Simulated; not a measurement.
## Structure relaxation of MgAu

All numbers below come from DFT PBE, scalar-relativistic, plane waves, PAW. Cutoff 420 eV, Γ-centred k mesh, Gaussian smearing, no spin polarisation in the final step.

The start is a random cell of MgAu with space group Amm2 (No. 38), drawn with lower limits on the distances.

```yaml
crystal:
  lattice:
    - [7.49399, 0.00000, 0.00000]
    - [0.00000, 3.10229, 1.89343]
    - [0.00000, -3.10229, 1.89343]
  atoms:
    - { symbol: Mg, position: [0.33333, 0.50000, 0.50000] }
    - { symbol: Mg, position: [0.66667, 0.50000, 0.50000] }
    - { symbol: Au, position: [0.50000, 0.33350, 0.00017] }
    - { symbol: Au, position: [0.50000, 0.00017, 0.33350] }
```

Steps on the 2×6×6 mesh (4 atoms). 12 of 17 steps are shown, and the free energy counts from the last. Trial steps that were taken back and renewals of the plane-wave basis can be among the rows.

```tsv
step	ΔF (meV/atom)	V (Å³/atom)	P (GPa)	largest force component (eV/Å)
1	4719.7	22.01	119.30	12.709
2	2280.2	24.39	63.68	5.738
4	545.8	28.90	17.23	1.296
5	251.3	30.64	6.46	0.437
7	125.1	29.59	-0.22	0.386
8	94.1	28.04	-0.04	0.385
10	104.7	28.11	-2.50	0.531
11	70.8	26.18	0.19	0.094
13	18.9	26.42	2.80	0.009
14	4.3	27.29	0.64	0.075
16	0.1	27.36	0.05	0.018
17	0.0	27.36	0.04	0.018
```

A final relaxation ran on a 12×12×8 mesh. The relaxed crystal, P6/mmm (No. 191):

Space group P6/mmm (No. 191). a = 4.621 Å, b = 4.621 Å, c = 5.879 Å, α = 90.00°, β = 90.00°, γ = 120.00°
```tsv
atom	site	symmetry	x	y	z
Mg	2e	6mm	0.0000	0.0000	0.2562
Au	2d	-6m2	0.6667	0.3333	0.5000
```

- Volume per atom: 27.18 Å³
- Density: 6.76 g/cm³
- Energy over the elements: -0.11 eV/atom
- Gap on the 12×12×8 mesh: 0 eV (a metal)

Formation energies are uncorrected and refer to the elements' standard structures at the same level.

The final run used a 12×12×8 mesh on its 4-atom cell and 0.10 eV smearing. For metals, differences of a few meV/atom aren't resolved. Spin–orbit coupling is left out.

Symmetry constrained the relaxation, so the result can be a saddle point.

Cost: 3 runs of about 5.6 core-minutes in all, on Intel Xeon Platinum 8259CL (Skylake/Cascade Lake) (shared hosts).